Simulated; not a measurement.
A plane-wave DFT run (scalar-relativistic PAW potentials unless the input names others): input and command.

```yaml
crystal:
  lattice:
    - [5.7043383124, 0.0, 0.0]
    - [0.0, 5.7043383124, 0.0]
    - [0.0, 0.0, 5.7043383124]
  atoms:
    - { symbol: Ga, position: [0.0, 0.0, 0.0] }
    - { symbol: I, position: [0.5, 0.0, 0.0] }
    - { symbol: I, position: [0.0, 0.5, 0.0] }
    - { symbol: I, position: [0.0, 0.0, 0.5] }
basis:
  ecutwfc: 420
  ecutrho_ratio: 1
kpoints:
  mp_grid: { grid: [8, 8, 8] }
hamiltonian:
  xc: pbe
scf:
  occupations: { method: gaussian, width: 0.1 }
  max_iter: 50
output:
  forces: true
  eigenvalues: true
  stress: true
```

```bash
dft run input.yaml --threads 1 --pin off --max-ram 2560MiB --backend cpu --events-out ev --progress --plain --runs-dir out
```

Abridged log:
```
Pseudopotentials: kind: paw
Pseudopotential: Ga, paw, valence charge 13, recommended cutoff 420 eV (normal)
Pseudopotential: I, paw, valence charge 17, recommended cutoff 420 eV (normal)
Functional definition: PBE
Crystal: 4 atoms, lattice volume = 185.616 Å³
Basis set: ecut = 420 eV, 3695 PW (Γ), exchange–correlation on 60×60×60 points (8 copies of the dense FFT grid, shifted against one another)
Bands: 39, of which v1, the nominal top of the filled ones, is band 32 counted from 1 (31 counted from 0)
Symmetry: 48 space group operations
Space group: Pm-3m (ITA 221), of the structure as read, at distance tolerance 5.7e-5 Å
k-points: 35 of 512
Initial density: superposition of atomic densities (neutral atoms: chi_scale 0, normalization atom), corrected by the library's trained network
Initial wavefunctions: pseudopotential atomic-orbital guess
Functional: x = pbe(κ = 0.804, μ = 0.21951497), c = pbe(β = 0.06672455)
SCF iter   1: F=—  HF=-26324.829749 eV  |F-HF|=—  |Δ(HF+E_count)|=         —  Δρ=2.17e-3  dr2=1.30e-2  ethr=1.77e-3  ⟨swp⟩=8.1  Hψ=6176  notcnv=0  defer=18
SCF iter   2: F=—  HF=-26324.830953 eV  |F-HF|=—  |Δ(HF+E_count)|=   1.20e-3  Δρ=1.25e-3  dr2=2.03e-3  ethr=2.03e-5  ⟨swp⟩=2.0  Hψ=2911  notcnv=0  defer=48
SCF iter   3: F=—  HF=-26324.829494 eV  |F-HF|=—  |Δ(HF+E_count)|=   1.46e-3  Δρ=7.98e-4  dr2=7.88e-4  ethr=3.18e-6  ⟨swp⟩=3.0  Hψ=2745  notcnv=0  defer=48
SCF iter   4: F=—  HF=-26324.828826 eV  |F-HF|=—  |Δ(HF+E_count)|=   6.68e-4  Δρ=1.90e-4  dr2=4.08e-5  ethr=1.23e-6  ⟨swp⟩=2.0  Hψ=1767  notcnv=0  defer=48
SCF iter   5: F=—  HF=-26324.828207 eV  |F-HF|=—  |Δ(HF+E_count)|=   6.19e-4  Δρ=4.47e-5  dr2=3.29e-6  ethr=6.37e-8  ⟨swp⟩=2.3  Hψ=2416  notcnv=0  defer=48
SCF iter   6: F=-26324.828207 eV  HF=-26324.828207 eV  |F-HF|=9.21e-8  |Δ(HF+E_count)|=   3.71e-7  Δρ=8.46e-6  dr2=8.66e-8  ethr=1.56e-10  ⟨swp⟩=11.5  Hψ=7944  notcnv=0
SCF 1 converged in 6 iterations: F = -26324.828207 eV  dr2 = 8.66e-8
SCF converged after 6 iterations
Free energy (F): -26324.828207 eV
Harris-Foulkes:  -26324.828207 eV  (|F-HF|=9.21e-8)
Internal energy: -26324.806484 eV  (E = F + TS)
E sigma→0 (E₀):  -26324.817345 eV
Entropy (-TS):   -0.021723 eV (-5.431 meV/atom)
Fermi energy:    2.737532 eV
--- Forces (eV/Å), atoms counted from 1 ---
  atom   1  Ga     0.00000000     0.00000000     0.00000000
  atom   2  I      0.00000000     0.00000000     0.00000000
  atom   3  I      0.00000000     0.00000000     0.00000000
  atom   4  I      0.00000000     0.00000000     0.00000000
--- Stress (GPa, compression-positive) ---
        5.929198       0.000000       0.000000
        0.000000       5.929198       0.000000
        0.000000       0.000000       5.929198
  P = ⅓ Tr σ = 5.9292 GPa (59.292 kbar)
```

Q: Find the fault.

A: The fault is a density cutoff too low for products of the waves, which reach up to 4 times the waves' cutoff (basis.ecutrho_ratio: not typed → 1, the first being the value of the sound run). Setting it back cures it. The log, from which this was withheld above, says: «Warning: basis.ecutrho_ratio = 1 (ecutrho = 420 eV) is below the records' recommended 1680 eV» «settings of this run that can trade accuracy for cost: basis.ecutrho_ratio < 4. Do not mix this run's numbers with those of runs without the same settings; the input reference describes each key» The run converged all the same, with an energy at zero smearing 624 meV/atom below the reference's, pressure 5.93 GPa, largest force 0.000 eV/Å, no gap on the mesh, so convergence alone doesn't show that an input is right. A reference run on usual settings, whose relaxation ended at this geometry, converged, and the end of its own relaxation has pressure 0.02 GPa, largest force 0.000 eV/Å, no gap on the mesh.

It took 19 s on 1 thread of Arm Neoverse V2, with other jobs on the host, peak memory 0.48 GiB.